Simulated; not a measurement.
# Choice of functional: TlCl

```
CELL_PARAMETERS angstrom
0.00000 3.26551 3.26551
3.26551 0.00000 3.26551
3.26551 3.26551 0.00000
ATOMIC_POSITIONS crystal
Tl 0.00000 0.00000 0.00000
Cl 0.50000 0.50000 0.50000
```

Atoms are numbered in the order listed.

The cell was built from the rocksalt type and relaxed in the same program, and has space group Fm-3m; it needn't be a known or the stable phase.

Spin–orbit coupling is left out, though it moves levels of the heavy atoms by tenths of an eV or more.

One fixed cell is solved with several functionals by all-electron LAPW, scalar-relativistically. A positive pressure means that the functional wants a larger cell.

The runs use a Γ-centred 12×12×12 k mesh, Fermi–Dirac smearing of 0.05 eV, basis error target 1 meV/atom, no spin polarisation.

```json
{"setting": "PBE", "P (GPa)": "0.01", "gap over the k mesh and a high-symmetry path (eV)": "2.56", "lowest level at Γ above −25 eV, from the valence-band top or, without a gap, the Fermi level (eV)": "-13.57"}
{"setting": "LDA", "P (GPa)": "-3.11", "gap over the k mesh and a high-symmetry path (eV)": "2.30", "lowest level at Γ above −25 eV, from the valence-band top or, without a gap, the Fermi level (eV)": "-13.47"}
{"setting": "PBEsol", "P (GPa)": "?", "gap over the k mesh and a high-symmetry path (eV)": "2.42", "lowest level at Γ above −25 eV, from the valence-band top or, without a gap, the Fermi level (eV)": "-13.55"}
{"setting": "r²SCAN", "P (GPa)": "-0.87", "gap over the k mesh and a high-symmetry path (eV)": "2.87", "lowest level at Γ above −25 eV, from the valence-band top or, without a gap, the Fermi level (eV)": "?"}
```

Task: Give the missing entry: row "PBEsol", column "P (GPa)".

Result: -1.69.

Task: Give the missing entry: row "r²SCAN", column "lowest level at Γ above −25 eV, from the valence-band top or, without a gap, the Fermi level (eV)".

Result: -14.22.

Run times: 4 timed runs behind this (inputs of 2 atoms) needed 18 to 23 s of wall time each, on one thread of Arm Neoverse V1 (where recorded). Launch command: `dft run input.yaml --threads 1 --pin off --max-ram 2048MiB --backend cpu --events-out ev --progress --plain --runs-dir out`. Some hosts were shared, so the times are rough. The program was a development build.
